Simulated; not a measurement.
These are results of DFT PBE, scalar-relativistic, plane waves, PAW, and for the lanthanide a 4f-in-core norm-conserving potential, not measurements. Settings: cutoff 630 eV, Γ-centred meshes spaced at most about 0.3 Å⁻¹, and about 0.25 Å⁻¹ or finer for metals (2π included), Gaussian smearing. No spin polarisation.

These are static total energies at zero pressure.

Problem. Order these relaxed structures of Dy₃Hf by energy, lowest first, with the energy over the lowest of them.
A. Space group Fm-3m (No. 225), cubic, a = 7.675 Å. Dy on a site of symmetry -43m has 4 Dy at 3.32 Å, 4 Hf at 3.32 Å and 6 Dy at 3.84 Å; around Dy on a site of symmetry m-3m lie 8 Dy at 3.32 Å and 6 Hf at 3.84 Å; Hf has 8 Dy at 3.32 Å and 6 Dy at 3.84 Å.
B. Space group Pm-3n (No. 223), cubic, a = 6.147 Å. Around Dy lie 2 Dy at 3.07 Å, 4 Hf at 3.44 Å and 8 Dy at 3.76 Å; Hf has 12 Dy at 3.44 Å.
C. Space group Pm-3m (No. 221), cubic, a = 4.823 Å. Dy is surrounded by 4 Hf at 3.41 Å and 8 Dy at 3.41 Å; around Hf lie 12 Dy at 3.41 Å.

Solution. C (0 meV/atom), A (149 meV/atom), B (271 meV/atom). Forms: C Cu3Au (L1_2) type, Pm-3m; A BiF3 (D0_3) type, Fm-3m; B A15 type, Pm-3n. Counting all near atoms (those within 1.25 times the shortest distance at each site; a plus sign parts nearer from farther groups): C has Dy 12, Hf 12; A has Dy 8+6, Hf 8+6; B has Dy 2+12, Hf 12. All come from invented guesses. The lowest form computed isn't among them: it has the Ni3Sn (D0_19) type, space group P6_3/mmc (No. 194), 28.6 Å³/atom and lies 26 meV/atom below the best shown. Even the lowest of the cells shown lies +0.12 eV/atom against the elements.

Spin–orbit coupling, which can matter for Hf, is left out. Cells relaxed within their symmetry can be saddle points. Some candidate types were left out of the draw beforehand, so a known form may be missing.

The lanthanide is trivalent by construction, without f bands, f moments or other valences. The reference runs of the other elements, and any phases without the lanthanide, used 420 eV, which shifts energies against them by under 10 meV/atom. The lanthanide's reference is the lowest of its hcp, dhcp and fcc cells.
